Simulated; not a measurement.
Computed with DFT PBE, scalar-relativistic, plane waves, PAW. All cells share a 420 eV cutoff and Γ-centred k meshes spaced at most about 0.3 Å⁻¹ (about 0.25 or finer for metals, 2π included). No spin polarisation.

All energies are static (0 K, no zero-point motion).

Question: Order these relaxed structures of CsLi2GaN2 by energy, lowest first, with the energy over the lowest of them.
A. Space group P-3m1 (No. 164), trigonal, a = 3.497 Å, c = 7.666 Å. Cs has 6 Li at 3.26 Å, 6 N at 3.35 Å, 6 Cs at 3.50 Å and 2 Ga at 3.83 Å; Li has 3 N at 2.02 Å, 3 Ga at 2.39 Å, 1 N at 2.44 Å, 3 Li at 3.25 Å and 3 Cs at 3.26 Å; Ga has 6 N at 2.33 Å, 6 Li at 2.39 Å, 6 Ga at 3.50 Å and 2 Cs at 3.83 Å; N has 3 Li at 2.02 Å, 3 Ga at 2.33 Å, 1 Li at 2.44 Å, 3 N at 3.08 Å and 3 Cs at 3.35 Å.
B. Space group P-6m2 (No. 187), hexagonal, a = 5.172 Å, c = 7.524 Å. Around Cs lie 6 N at 3.04 Å, 2 Ga at 3.76 Å, 6 Li at 3.87 Å and 6 Cs at 5.17 Å; Li has 1 N at 1.87 Å, 1 Li at 2.61 Å, 1 N at 3.05 Å, 3 Ga at 3.26 Å and 3 Cs at 3.87 Å; Ga has 6 Li at 3.26 Å and 2 Cs at 3.76 Å; N is surrounded by 1 N at 1.18 Å, 1 Li at 1.87 Å, 3 Cs at 3.04 Å and 1 Li at 3.05 Å.

Answer: A (0 meV/atom), B (44 meV/atom). Counting N atoms around Cs, Ga and Li (those within 1.25 times the shortest such distance or 1.15 times the sum of covalent radii; a plus sign parts nearer from farther groups; the shortest distance is added where it is long for a bond): A has Cs 6, Li 3+1, Ga 6 from 2.3 Å; B has Cs 6, Li 1, Ga 6+6 from 4.4 Å. B holds N–N pairs (shortest 1.18 Å); in A the shortest N–N distance is 3.08 Å. Both come from invented guesses. The lowest form computed isn't among them: it has space group P-1 (No. 2), 22.9 Å³/atom and lies 0.31 eV/atom below the best shown. Even the lowest of the cells shown lies +0.08 eV/atom against the elements.

A magnetic state wasn't ruled out in cells without spin, among them P-6m2. Cells relaxed within their symmetry can be saddle points. Some structure types and database cells were kept out of the candidates from the start, so a known form may be missing.
